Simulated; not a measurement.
Method: DFT PBE, scalar-relativistic, plane waves, PAW. All cells share a 420 eV cutoff and Γ-centred k meshes spaced at most about 0.3 Å⁻¹ (2π included). No spin polarisation.

Energies over the elements count from the elements' standard structures at the same level, with no fitted energy shifts. The references include crystalline Br.

Temperature and zero-point effects are left out. The comparison covers the computed candidates alone. Kohn–Sham gaps at this level usually fall short of measured ones. The reference form of Br is held partly by dispersion forces, which this level lacks.

A search for KBr gave 8 distinct relaxed structures, 2 of them from databases. Coordination counts Br atoms around K (those within 1.25 times the shortest such distance or 1.15 times the sum of covalent radii; a plus sign parts nearer from farther groups).

Problem. Which structure of KBr came out lowest?

Solution. The one with the rock salt type, space group Fm-3m (No. 225), reached from: a cell as deposited in COD. It has a = 6.705 Å, 37.7 Å³/atom, a gap of 4.31 eV on the mesh. K has 6 Br at 3.35 Å; Br has 6 K at 3.35 Å. Its energy over the elements is −1.769 eV/atom. It is a structure that the Crystallography Open Database (COD) lists.

```xyz
2
Lattice="0.0000 3.3527 3.3527 3.3527 0.0000 3.3527 3.3527 3.3527 0.0000" Properties=species:S:1:pos:R:3 pbc="T T T"
K     0.0000    0.0000    0.0000
Br    3.3527    3.3527    3.3527
```

Problem. How much higher is the R3m structure with 51.5 Å³/atom and coordination K 4 (reached from: close-packed anion layers stacked A, repeated with a shift to B)?

Solution. 93 meV/atom. Its gap on the mesh is 4.23 eV.

Problem. How much higher is the Cmcm structure with 35.9 Å³/atom and coordination K 5+2 (reached from: YPd type (Cmcm))?

Solution. 54 meV/atom. Its gap on the mesh is 4.01 eV.

Some candidate types were left out of the draw beforehand, so a known form may be missing.
